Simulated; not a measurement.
These are results of DFT PBE, scalar-relativistic, plane waves, PAW, not measurements. All cells share a 420 eV cutoff and Γ-centred k meshes spaced at most about 0.3 Å⁻¹ (about 0.25 or finer for metals, 2π included). Spin is collinear in cells that carry moments; the others ran without spin or lost their moments.

Each guess is relaxed in cell and atoms at zero pressure, on a coarse mesh first where it starts far from rest and then on a converged one. The steps can't lower the symmetry of the start, but it can rise. Energies are static (0 K, no zero-point motion).

Two unrelaxed guesses for Li2TaO2:

A.

```
Li Ta O
1.0
     3.36483    0.00000    0.00000
    -1.68241    2.91403    0.00000
     0.00000    0.00000    6.65635
Li Ta O
2 1 2
Direct
  0.66667 0.33333 0.50000
  0.33333 0.66667 0.00000
  0.66667 0.33333 0.00000
  0.00000 0.00000 0.70368
  0.00000 0.00000 0.29632
```

B.

```
Li Ta O
1.0
    -1.70657    1.70657    4.55520
     1.70657   -1.70657    4.55520
     1.70657    1.70657   -4.55520
Li Ta O
2 1 2
Direct
  0.37500 0.37500 0.00000
  0.62500 0.62500 0.00000
  0.00000 0.00000 0.00000
  0.75000 0.25000 0.50000
  0.25000 0.75000 0.50000
```

Question: Where do they end, and which end is lower?

Answer: B ends lower, by 1.05 eV/atom. A: P-6m2 at 13.1 Å³/atom → P-6m2 at 12.9 Å³/atom; B: I4/mmm at 10.6 Å³/atom → I4/mmm at 8.9 Å³/atom. Counting O atoms around Li and Ta (those within 1.25 times the shortest such distance or 1.15 times the sum of covalent radii; the shortest distance is added where it is long for a bond; a slash parts the counts of unlike sites), the end of A has Li 6 from 2.4 Å/6 from 2.7 Å, Ta 6 and the end of B has Li 4, Ta 8. End of A. Conventional cell: a = 3.617 Å, c = 5.697 Å. Li on its first site is surrounded by 6 O at 2.66 Å and 2 Ta at 2.85 Å; Ta is surrounded by 3 Li at 2.09 Å, 6 O at 2.41 Å and 2 Li at 2.85 Å; O is surrounded by 1 O at 2.39 Å, 3 Li at 2.41 Å, 3 Ta at 2.41 Å and 3 Li at 2.66 Å; 1 more site not described. End of B. Conventional cell: a = 3.561 Å, c = 7.004 Å. Around Li lie 4 O at 1.89 Å, 1 Li at 2.22 Å, 1 Ta at 2.39 Å and 4 Ta at 2.75 Å; Ta is surrounded by 2 Li at 2.39 Å, 8 O at 2.50 Å and 8 Li at 2.75 Å; O has 4 Li at 1.89 Å and 4 Ta at 2.50 Å.

Ends held by symmetry can be saddle points. Neither end is the lowest form computed: that has space group P-3m1 (No. 164) and lies 0.84 eV/atom below the better end. These runs have no spin–orbit coupling, which can matter for Ta. In I4/mmm an odd number of electrons in the primitive cell allows no gap without spin; a larger cell or a magnetic state could open one. A magnetic state wasn't ruled out in cells without spin, among them I4/mmm. Another magnetic order may lie lower. Some candidate types were left out of the draw beforehand, so a known form may be missing.
